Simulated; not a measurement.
## Te2Rh: from a trial structure to a relaxed crystal

All numbers below come from DFT PBE, scalar-relativistic, plane waves, PAW. Cutoff 420 eV, Γ-centred k mesh, Gaussian smearing, no spin polarisation in the final step.

Te2Rh was placed on the rutile structure type (P4_2/mnm, No. 136), with Rh in place of Ti, Te in place of O, at a guessed volume.

```yaml
crystal:
  lattice:
    - [6.05871, 0.00000, 0.00000]
    - [0.00000, 6.05871, 0.00000]
    - [0.00000, 0.00000, 3.90242]
  atoms:
    - { symbol: Te, position: [0.30600, 0.30600, 0.00000] }
    - { symbol: Te, position: [0.19400, 0.80600, 0.50000] }
    - { symbol: Te, position: [0.69400, 0.69400, 0.00000] }
    - { symbol: Te, position: [0.80600, 0.19400, 0.50000] }
    - { symbol: Rh, position: [0.00000, 0.00000, 0.00000] }
    - { symbol: Rh, position: [0.50000, 0.50000, 0.50000] }
```

Cell and atoms relax at zero pressure; the relaxation can't lower the symmetry of the start. After a coarse first stage the cell is made exact in the group found at 0.06 Å.

Energies over the elements count from the elements' standard structures at the same level, with no empirical corrections.

Task: Describe the relaxed structure.

Result: It keeps P4_2/mnm (No. 136). The result has the rutile structure. Conventional cell: a = 6.118 Å, c = 4.175 Å. Te is coordinated by 3 Rh at 2.65–2.68 Å; Rh is coordinated by 6 Te at 2.65–2.68 Å.

```cif
data_structure
_symmetry_space_group_name_H-M 'P4_2/mnm'
_symmetry_Int_Tables_number 136
_cell_length_a 6.1178
_cell_length_b 6.1178
_cell_length_c 4.1748
_cell_angle_alpha 90.000
_cell_angle_beta 90.000
_cell_angle_gamma 90.000
_cell_volume 156.25
loop_
_atom_site_label
_atom_site_type_symbol
_atom_site_symmetry_multiplicity
_atom_site_Wyckoff_symbol
_atom_site_fract_x
_atom_site_fract_y
_atom_site_fract_z
_atom_site_occupancy
Te1 Te 4 f 0.30608 0.30608 0.00000 1
Rh1 Rh 2 a 0.00000 0.00000 0.00000 1
```

Task: What are its volume, energy, density and gap?

Result: The volume per atom is 26.04 Å³ and the density is 7.61 g/cm³. The energy over the elements is -0.15 eV/atom and the gap on the 6×6×10 mesh is 0 eV (a metal).

The final run used a 6×6×10 mesh on its 6-atom cell and 0.10 eV smearing. The k mesh leaves about 4 meV/atom of noise in metals. Spin–orbit coupling is left out. A structure relaxed within its symmetry needn't be a true minimum.

Cost: 3 runs of about 3.1 core-minutes in all, on Intel Xeon Platinum 8488C (Sapphire Rapids) (shared hosts).